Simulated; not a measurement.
Method: DFT PBE, scalar-relativistic, plane waves, PAW, and for the lanthanide a 4f-in-core norm-conserving potential. Settings: cutoff 660 eV, Γ-centred meshes spaced at most about 0.3 Å⁻¹, and about 0.25 Å⁻¹ or finer for metals (2π included), Gaussian smearing. No spin polarisation in the final relaxations.

All energies are static (0 K, no zero-point motion). All come from trial cells, and lower structures may exist.

Question: These unrelaxed guesses for SrPr3Hg are each relaxed within their symmetry. Order them by the energy at which they end, lowest first.
A.

Space group P6/mmm (No. 191). a = 5.564 Å, b = 5.564 Å, c = 5.772 Å, α = 90.00°, β = 90.00°, γ = 120.00°
```tsv
atom	site	symmetry	x	y	z
Sr	1b	6/mmm	0.0000	0.0000	0.5000
Pr	3f	mmm	0.5000	0.0000	0.0000
Hg	1a	6/mmm	0.0000	0.0000	0.0000
```

B.

Space group Pm-3m (No. 221). a = 5.174 Å, b = 5.174 Å, c = 5.174 Å, α = 90.00°, β = 90.00°, γ = 90.00°
| atom | site | symmetry | x | y | z |
| --- | --- | --- | --- | --- | --- |
| Sr | 1b | m-3m | 0.5000 | 0.5000 | 0.5000 |
| Pr | 3c | 4/mm.m | 0.5000 | 0.5000 | 0.0000 |
| Hg | 1a | m-3m | 0.0000 | 0.0000 | 0.0000 |

C.

Space group Pm-3m (No. 221). a = 5.343 Å, b = 5.343 Å, c = 5.343 Å, α = 90.00°, β = 90.00°, γ = 90.00°
| atom | site | symmetry | x | y | z |
| --- | --- | --- | --- | --- | --- |
| Sr | 1a | m-3m | 0.0000 | 0.0000 | 0.0000 |
| Pr | 3c | 4/mm.m | 0.0000 | 0.5000 | 0.5000 |
| Hg | 1b | m-3m | 0.5000 | 0.5000 | 0.5000 |

Answer: C (ends in Pm-3m, antiperovskite type, 0 meV/atom), A (ends in P6/mmm, 147 meV/atom), B (ends in Pm-3m, antiperovskite type, 0.84 eV/atom). Even the lowest end lies +0.12 eV/atom against the elements.

These runs have no spin–orbit coupling, which can matter for Hg. Cells relaxed within their symmetry can be saddle points. Some types were kept out of the candidates beforehand, so the set may lack a known form.

The lanthanide is trivalent by construction, without f bands, f moments or other valences. The reference runs of the other elements, and any phases without the lanthanide, used 420 eV, which shifts energies against them by under 10 meV/atom. The lanthanide's reference is the lowest of its hcp, dhcp and fcc cells.

Timing: 3 of the runs behind this (PBE cell relaxation; inputs of 5 atoms) needed 2.3 to 4 min of wall time each, on one thread of Intel Xeon at 2.5 GHz (Skylake/Cascade Lake). Launch command: `dft run input.yaml --threads 1 --pin off --max-ram 2560MiB --backend cpu --events-out ev --progress --plain --runs-dir out`. The hosts were shared, so the times are rough. The program was a development build.
